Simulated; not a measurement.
How far is this Ti3Si8Mo from the hull?

Method: DFT PBE, scalar-relativistic, plane waves, PAW. All cells share a 420 eV cutoff and Γ-centred k meshes spaced at most about 0.3 Å⁻¹ (about 0.25 or finer for metals, 2π included). No spin polarisation.

Formation energies are uncorrected and refer to the elements' standard structures at the same level.

Temperature and zero-point effects are left out.

The competitors are the elements and 14 reference phases of this chemical system (from databases or known types, among them Si2Mo, Si2Mo3, Si3Mo5, SiMo, SiMo3, Ti3Si, Ti5Si, Ti5Si3), relaxed at the same level; other known phases may be missing.

The candidate was reached from: Ti/Mo ordered on a cell of Si2Mo.

```
Ti Si Mo
1.0
     4.54684    0.00000    0.00000
     0.00000    4.54684    0.00000
     0.00000    0.00000    8.19009
Ti Si Mo
3 8 1
Direct
  0.00000 0.50000 0.50000
  0.50000 0.00000 0.50000
  0.50000 0.50000 0.00000
  0.00000 0.00000 0.67016
  0.00000 0.50000 0.16445
  0.50000 0.00000 0.16445
  0.50000 0.50000 0.68025
  0.00000 0.00000 0.32984
  0.00000 0.50000 0.83555
  0.50000 0.00000 0.83555
  0.50000 0.50000 0.31975
  0.00000 0.00000 0.00000
```

The lowest competing mixture at this composition:

| phase | space group | source | share of atoms | ΔE_f (eV/atom) |
| --- | --- | --- | --- | --- |
| Si2Mo | I4/mmm (No. 139) | COD | 0.2500 | -0.494 |
| TiSi2 | Cmcm (No. 63) | Materials Project | 0.7500 | -0.566 |

**Question.** What are the hull's energy here, the candidate's formation energy and its margin?

**Answer.** The hull lies at -0.548 eV/atom, the weighted sum of the last column. The candidate has -0.407 eV/atom, which is 141 meV/atom above it. The candidate matches no cell in the subsets of the Crystallography Open Database and the Materials Project at hand. It is metastable at best. Whether it is a true minimum wasn't tested by phonons.
